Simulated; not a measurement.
Level of theory: DFT PBE, scalar-relativistic, plane waves, PAW. Several structures of Zr2Br3Cl were relaxed, and the powder pattern of one of them was computed from 10° to 70° in 2θ (λ = 1.5406 Å; lines under 1 % are left out).

Cu Kα1 powder pattern (kinematic, no thermal factors).
2θ (°) (relative intensity): 13.09 (4), 18.30 (5), 22.57 (30), 25.99 (63), 29.21 (74), 32.28 (87), 37.09 (100), 37.35 (44), 41.66 (1), 43.85 (11), 44.32 (46), 48.32 (18), 49.97 (50), 53.46 (34), 57.75 (1), 58.74 (2), 59.12 (39), 60.38 (12), 61.12 (5), 62.08 (16), 63.84 (12), 67.03 (15), 69.50 (7)

Question: Which structure gives it?
A.

Space group P-4m2 (No. 115). a = 4.844 Å, b = 4.844 Å, c = 6.757 Å, α = 90.00°, β = 90.00°, γ = 90.00°
```csv
atom,site,symmetry,x,y,z
Zr,2g,2mm.,0.5000,0.0000,0.7930
Br,2g,2mm.,0.5000,0.0000,0.4029
Br,1a,-4m2,0.0000,0.0000,0.0000
Cl,1b,-4m2,0.5000,0.5000,0.0000
```

B.

Space group P-6m2 (No. 187). a = 4.566 Å, b = 4.566 Å, c = 9.517 Å, α = 90.00°, β = 90.00°, γ = 120.00°
```tsv
atom	site	symmetry	x	y	z
Zr	1c	-6m2	0.3333	0.6667	0.0000
Zr	1f	-6m2	0.6667	0.3333	0.5000
Br	2i	3m.	0.6667	0.3333	0.7834
Br	1d	-6m2	0.3333	0.6667	0.5000
Cl	1a	-6m2	0.0000	0.0000	0.0000
```

C.

Space group Cmmm (No. 65). a = 5.971 Å, b = 11.003 Å, c = 4.680 Å, α = 90.00°, β = 90.00°, γ = 90.00°
| atom | site | symmetry | x | y | z |
| --- | --- | --- | --- | --- | --- |
| Zr | 4f | ..2/m | 0.7500 | 0.2500 | 0.5000 |
| Br | 4i | m2m | 0.0000 | 0.3063 | 0.0000 |
| Br | 2c | mmm | 0.5000 | 0.0000 | 0.5000 |
| Cl | 2a | mmm | 0.0000 | 0.0000 | 0.0000 |

Answer: A. Its strongest line, at 2θ = 37.09°, has d = λ/(2 sin θ) = 2.422 Å and is the (2 0 0) reflection of the conventional P-4m2 cell with a = 4.844 Å, c = 6.757 Å. The others have their strongest lines at 39.4° (B); 39.3° (C).

The cells needn't be stable.
